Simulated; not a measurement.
**An I vacancy in zincblende CuI, 63 atoms, charge 0**

Method: DFT, PBEsol, PAW, plane waves.

Command:

```sh
dft run in.yaml --threads 8 --pin off --max-ram 118750MiB --runs-dir r --events-out ev --progress --plain --backend cuda --devices 0, --max-vram 170GiB
```

The input less its lattice and atoms (starting moments on atoms near the defect: 3 μB in all):

```yaml
crystal:
  symmetry: { detect: false }
kpoints:
  mp_grid: { grid: [1, 1, 1], shift: [0.25, 0.25, 0.25] }
hamiltonian:
  xc: pbesol
magnetization:
  spin_polarized: true
scf:
  occupations: { method: fermi_dirac, width: 0.01 }
relax:
  f_tol: 0.03
  max_steps: 80
  escape_saddle: false
  adjacent_minimum: "off"
output:
  forces: true
  eigenvalues: true
  populations: true
```

Start:

```xyz
63
Lattice="11.8817 0.0000 0.0000 0.0000 11.8817 0.0000 0.0000 0.0000 11.8817" Properties=species:S:1:pos:R:3 pbc="T T T"
Cu    0.0277    0.0093   11.8569
Cu   11.8507   11.8713    5.9570
Cu    0.0074    5.9240    0.0095
Cu    0.0072    5.9553    5.9431
Cu    5.9451    0.0239    0.0132
Cu    5.9634    0.0158    5.9463
Cu    5.9361    5.9379   11.8505
Cu    5.9931    5.9307    5.9520
Cu    2.9571    2.9865    0.0186
Cu    2.9678    2.9807    5.9329
Cu    2.9662    8.9574   11.8785
Cu    2.9809    8.9015    5.9234
Cu    8.9494    2.9855   11.8615
Cu    8.9013    2.9826    5.9319
Cu    8.8869    8.9157    0.0180
Cu    8.8980    8.9154    5.9315
Cu    2.9740   11.8742    2.9811
Cu    2.9492    0.0094    8.9089
Cu    2.9807    5.9034    2.9607
Cu    2.9701    5.9393    8.8943
Cu    8.8986   11.8703    2.9317
Cu    8.8646   11.8438    8.9086
Cu    8.8716    5.9265    2.9700
Cu    8.8698    5.9350    8.9081
Cu   11.8791    2.9764    2.9777
Cu   11.8807    2.9739    8.9032
Cu   11.8633    8.8958    2.9943
Cu   11.8725    8.9096    8.8849
Cu    5.9209    2.9733    2.9599
Cu    5.9460    2.9870    8.8951
Cu    5.9695    8.9004    2.9643
Cu    5.9449    8.9052    8.9172
I     1.4811    1.5062    1.5115
I     1.4763    1.4789    7.3986
I     1.4996    7.4232    1.4381
I     1.5071    7.4548    7.4236
I     7.4135    1.4624    1.4724
I     7.4336    1.4960    7.4063
I     7.4164    7.4302    1.4976
I     4.4531    4.4519    1.4698
I     4.4268    4.4663    7.3733
I     4.4762   10.4058    1.4604
I     4.4239   10.3635    7.4499
I    10.4131    4.4781    1.4839
I    10.4003    4.4484    7.4171
I    10.4029   10.4047    1.4716
I    10.3909   10.3850    7.4401
I     4.4877    1.4813    4.4570
I     4.4643    1.4513   10.4102
I     4.4688    7.4296    4.4447
I     4.4664    7.4070   10.4066
I    10.4200    1.4797    4.4504
I    10.3768    1.4999   10.4062
I    10.4055    7.4241    4.4583
I    10.3960    7.4180   10.4023
I     1.4698    4.4705    4.4701
I     1.4748    4.4661   10.4112
I     1.4551   10.4213    4.4890
I     1.4630   10.4004   10.4039
I     7.4729    4.4594    4.4760
I     7.4173    4.4795   10.3792
I     7.4051   10.3803    4.4453
I     7.4000   10.4438   10.4052
```

Steps:

```tsv
step	energy less the first (eV)	largest force component (eV/Å)
start	0.000	0.490
1	-0.192	0.104
2	-0.213	0.057
3	-0.221	0.019
4	-0.223	0.023
5	-0.226	0.030
6	-0.236	0.058
7	-0.250	0.096
8	-0.290	0.179
9	-0.394	0.340
10	-0.636	0.426
11	-0.902	0.225
12	-0.963	0.098
13	-0.981	0.059
14	-0.997	0.073
15	-1.021	0.060
16	-1.064	0.132
17	-1.148	0.259
18	-1.294	0.420
19	-1.506	0.553
20	-1.743	0.482
21	-1.883	0.149
22	-1.898	0.024
23	-1.898	0.024
24	-1.900	0.027
```

A structure on the way, about -0.22 eV from the start:

```
Cu I
1.0
    11.88167    0.00000    0.00000
     0.00000   11.88167    0.00000
     0.00000    0.00000   11.88167
Cu I
32 31
Cartesian
  0.0012 0.0039 11.8797
  11.8669 11.8703 5.9581
  11.8635 5.9647 11.8629
  0.0080 5.9442 5.9407
  5.9590 11.8678 11.8638
  5.9406 0.0110 5.9406
  5.9415 5.9453 0.0064
  5.9447 5.9491 5.9469
  2.9734 2.9767 11.8789
  2.9895 2.9933 5.9570
  2.9963 8.8883 11.8612
  2.9637 8.9236 5.9428
  8.8858 3.0008 11.8588
  8.9217 2.9657 5.9433
  8.9221 8.9217 0.0074
  8.8773 8.8800 5.9776
  2.9733 0.0006 2.9736
  2.9973 11.8618 8.8829
  2.9883 5.9621 2.9881
  2.9609 5.9453 8.9201
  8.8872 11.8646 2.9938
  8.9176 0.0113 8.9201
  8.9181 5.9437 2.9617
  8.8578 5.9988 8.8580
  11.8807 2.9769 2.9745
  11.8573 3.0003 8.8835
  11.8600 8.8883 2.9948
  0.0083 8.9196 8.9198
  5.9563 2.9902 2.9867
  5.9418 2.9643 8.9208
  5.9417 8.9214 2.9624
  5.9875 8.8660 8.8670
  1.4820 1.4849 1.4818
  1.4816 1.4860 7.4259
  1.4807 7.4291 1.4799
  1.4813 7.4269 7.4227
  7.4265 1.4847 1.4792
  7.4236 1.4838 7.4236
  7.4243 7.4271 1.4800
  4.4536 4.4581 1.4848
  4.4790 4.4817 7.4387
  4.4535 10.3924 1.4725
  4.4931 10.3559 7.4148
  10.3898 4.4560 1.4723
  10.3519 4.4975 7.4142
  10.3923 10.3954 1.4908
  10.3616 10.3643 7.4334
  4.4541 1.4893 4.4538
  4.4526 1.4744 10.3889
  4.4797 7.4402 4.4791
  4.4897 7.4166 10.3546
  10.3899 1.4766 4.4527
  10.3905 1.4958 10.3909
  10.3546 7.4159 4.4888
  10.3570 7.4345 10.3565
  1.4870 4.4582 4.4544
  1.4707 4.4559 10.3889
  1.4718 10.3919 4.4532
  1.4933 10.3936 10.3900
  7.4363 4.4798 4.4783
  7.4150 4.4961 10.3527
  7.4144 10.3601 4.4881
  7.4319 10.3606 10.3585
```

End:

```xyz
63
Lattice="11.8817 0.0000 0.0000 0.0000 11.8817 0.0000 0.0000 0.0000 11.8817" Properties=species:S:1:pos:R:3 pbc="T T T"
Cu   11.8735   11.8778   11.8746
Cu   11.8264   11.8300    5.9925
Cu   11.8245    5.9972   11.8224
Cu   11.8427    5.9565    5.9538
Cu    5.9939   11.8285   11.8231
Cu    5.9524   11.8442    5.9534
Cu    5.9548    5.9573   11.8431
Cu    6.5146    6.5105    6.5281
Cu    2.9874    2.9904   11.8717
Cu    3.0324    3.0354    5.9829
Cu    3.0318    8.8683   11.8236
Cu    3.0081    8.9143    5.9489
Cu    8.8635    3.0342   11.8255
Cu    8.9099    3.0111    5.9489
Cu    8.9109    8.9165   11.8278
Cu    8.2492    8.2522    6.5071
Cu    2.9871   11.8776    2.9847
Cu    3.0300   11.8302    8.8620
Cu    3.0312    5.9915    3.0299
Cu    3.0090    5.9564    8.9080
Cu    8.8627   11.8290    3.0302
Cu    8.9141   11.8343    8.9102
Cu    8.9119    5.9568    3.0082
Cu    8.2592    6.5063    8.2633
Cu   11.8733    2.9910    2.9848
Cu   11.8264    3.0348    8.8631
Cu   11.8268    8.8672    3.0284
Cu   11.8301    8.9174    8.9113
Cu    5.9873    3.0368    3.0313
Cu    5.9522    3.0115    8.9081
Cu    5.9505    8.9142    3.0086
Cu    6.5051    8.2535    8.2651
I     1.4858    1.4897    1.4840
I     1.4860    1.4903    7.4270
I     1.4854    7.4331    1.4829
I     1.4807    7.4348    7.4288
I     7.4288    1.4888    1.4845
I     7.4304    1.4833    7.4281
I     7.4307    7.4352    1.4808
I     4.4752    4.4793    1.4823
I     4.5705    4.5736    7.3966
I     4.4720   10.3822    1.4797
I     4.5775   10.2775    7.4671
I    10.3784    4.4761    1.4798
I    10.2740    4.5815    7.4662
I    10.3751   10.3794    1.4830
I    10.2738   10.2773    7.3758
I     4.4763    1.4868    4.4735
I     4.4712    1.4848   10.3766
I     4.5679    7.4016    4.5677
I     4.5814    7.4711   10.2728
I    10.3785    1.4843    4.4688
I    10.3774    1.4878   10.3754
I    10.2753    7.4711    4.5801
I    10.2717    7.3815   10.2700
I     1.4835    4.4796    4.4732
I     1.4822    4.4756   10.3766
I     1.4809   10.3826    4.4688
I     1.4839   10.3812   10.3752
I     7.3986    4.5735    4.5681
I     7.4671    4.5826   10.2736
I     7.4673   10.2767    4.5803
I     7.3773   10.2763   10.2694
```

The calculation finished and met its thresholds.

Time: 43 s of wall time on one NVIDIA GB200 with 8 processor threads, on a host shared with other runs; peak host memory 2.4 GiB.

How much energy did the relaxation gain, and which atom moved most?

1.90 eV in 24 steps, from a start with small random displacements; atom 16 (Cu) moved 1.09 Å, the median atom 0.05 Å (drift of the whole cell removed).

The moment started at 3 μB and ended at 0.1 μB; no other spin state is shown. The program warned that the state may not be the lowest. The one k point has no symmetry partners, which can distort the end along one axis.
